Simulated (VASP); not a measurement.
Wanted: the native input for a VASP 6.6.1 run.

* Task: single point
* Functional: PBE
* Potentials or basis: VASP PAW PBE potentials, release 64 (Cu, O)
* Cutoff: 520 eV
* k mesh: 9 × 9 × 9
* Occupations: fermi-dirac, width 0.05 eV
* Spin: no spin polarisation
* Further INCAR settings: ALGO = Normal; EDIFF = 1e-07; NBANDS = 21

The structure of Cu2O lies in POSCAR:

```
Cu2O
1.0
    0.0000000000      2.5114057800      2.5114057800
    2.5114057800      0.0000000000      2.5114057800
    2.5114057800      2.5114057800      0.0000000000
Cu O
2 1
Direct
    0.2500000000      0.2500000000      0.2500000000
    0.7500000000      0.7500000000      0.7500000000
    0.0000000000      0.0000000000      0.0000000000
```

The cell was built by a generator and needn't be a form met in nature.

One way to write it, as run:

INCAR

```
SYSTEM = Cu2O
PREC = Accurate
ENCUT = 520
EDIFF = 1E-7
ISMEAR = -1
SIGMA = 0.05
LREAL = .FALSE.
LASPH = .TRUE.
NELM = 100
ALGO = Normal
ISIF = 2
LWAVE = .FALSE.
LCHARG = .FALSE.
GGA = PE
NBANDS = 21
```

KPOINTS

```
regular mesh
0
G
  9 9 9
  0 0 0
```

Potentials or basis: VASP PAW PBE potentials, release 64 (Cu, O).

Command:

```console
$ cat potpaw_PBE.64/Cu/POTCAR potpaw_PBE.64/O/POTCAR > POTCAR
$ mpirun -np 1 vasp_std > vasp.out
```

It gave:

| Quantity | Value |
| --- | --- |
| Pressure | 12.9 GPa |
| Band gap on the k mesh | none (metal or under the smearing width) |

Caveat: the run has no spin polarisation; semilocal functionals often make such compounds metallic where correlation or magnetic order opens a gap, which also shifts bond lengths.

It took 22 s on 1 thread of Intel(R) Xeon(R) Platinum 8488C (Sapphire Rapids), with other jobs on the host, peak memory 0.16 GiB.
